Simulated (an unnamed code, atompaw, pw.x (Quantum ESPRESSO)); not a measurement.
## From atom to crystal: PAW (atompaw) potential for Ti (Z = 22)

```
Element                 : titanium (Ti)
Generator               : atompaw 4.2.0.5
Type                    : PAW
Functional              : PBE
Relativity              : scalar-relativistic
Frozen core             : [Ne]
Valence charge          : 12
Reference configuration : 3s2 3p6 3d2 4s2 4p0
Partial waves           : 3s (bound): rc 1.60 bohr; 4s (bound): rc 2.34 bohr; 3p (bound): rc 1.35 bohr; 4p (bound, empty): rc 2.15 bohr; 3d (bound): rc 2.35 bohr; 3d channel at 1.45 Ry: rc 2.35 bohr
Local potential         : troulliermartins scheme with l = 3 at 0 Ry, radius 1.90 bohr
Core correction         : smooth core density matched at 2.25 bohr
Augmentation charge     : besselshape compensation charge, radius 2.10 bohr; PAW radius 2.35 bohr; waves and projectors: modrrkj vanderbiltortho
```

Crystal test: bcc Ti in pw.x 7.5, no spin, 14³ k-points, Fermi–Dirac smearing 0.01 Ry, cutoffs 85/850 Ry. The reference is all-electron LAPW (unnamed code) with the same functional, mesh and smearing; V0 and B0 come from Birch–Murnaghan fits to the pressures at five volumes. Errors are pseudo minus all-electron; Δ is the rms difference of the E(V) curves that follow from these fits, minima aligned, over ±6 % about the mean V0. Mesh and smearing are coarse, so the numbers serve the comparison and aren't converged zero-temperature values; the lattice is a test structure that the element need not adopt.

| V (Å³/atom) | P all-electron (GPa) | P pseudo (GPa) |
| --- | --- | --- |
| 16.476 | 6.10 | 13.53 |
| 16.909 | 3.01 | 10.03 |
| 17.343 | 0.23 | 6.88 |
| 17.777 | -2.25 | 3.98 |
| 18.210 | -4.47 | 1.42 |

All-electron: a0 = 3.264 Å (V0 = 17.38 Å³/atom), B0 = 104.1 GPa.

Pseudopotential: mean pressure error (GPa): +6.65. The pressure does not cross zero within the volumes sampled, so no fit is given. This is a poor potential for the solid.

Q: At the middle volume, how do free energy and pressure move when the wave cutoff is lowered (ecutrho held at 850 Ry)?

A:

```json
{"cutoff (Ry)": "38", "shift of F (meV/atom)": "+76.2", "shift of P (GPa)": "-0.85"}
{"cutoff (Ry)": "51", "shift of F (meV/atom)": "+48.7", "shift of P (GPa)": "-1.22"}
{"cutoff (Ry)": "68", "shift of F (meV/atom)": "+2.3", "shift of P (GPa)": "-0.22"}
```

The run at the middle volume (104 k-points, 7 iterations) took about 31 s on one core of a shared host (Intel(R) Xeon(R) Platinum 8259CL CPU @ 2.50GHz, 96 threads, 755 GiB, load 53).
